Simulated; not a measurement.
Input and command of a plane-wave DFT calculation:

```yaml
crystal:
  lattice:
    - [0.0, 3.272419879, 3.272419879]
    - [3.272419879, 0.0, 3.272419879]
    - [3.272419879, 3.272419879, 0.0]
  atoms:
    - { symbol: Ta, position: [0.0, 0.0, 0.0] }
    - { symbol: Si, position: [0.5, 0.5, 0.5] }
    - { symbol: Si, position: [0.25, 0.25, 0.25] }
    - { symbol: Si, position: [0.75, 0.75, 0.75] }
basis:
  ecutwfc: 420
kpoints:
  mp_grid: { grid: [6, 6, 6] }
hamiltonian:
  xc: pbe
scf:
  occupations: { method: gaussian, width: 0.1 }
  lower_state_search: "off"
output:
  forces: true
  stress: true
  eigenvalues: true
```

```bash
dft run input.yaml --threads 1 --pin off --max-ram 2560MiB --backend cpu --events-out ev --progress --plain --runs-dir out
```

Processor: Arm Neoverse V1, 1 thread, on a host shared with other jobs.

**Question.** Estimate time, memory and problem size.

**Answer.** About 1.4 s on 1 thread of Arm Neoverse V1, on a shared host, peak memory 0.31 GiB. It solves 17 bands at 16 k points (the mesh reduced by the symmetry that the task leaves, which can be less than the crystal's) with about 1363 plane waves, in 6 SCF iterations.
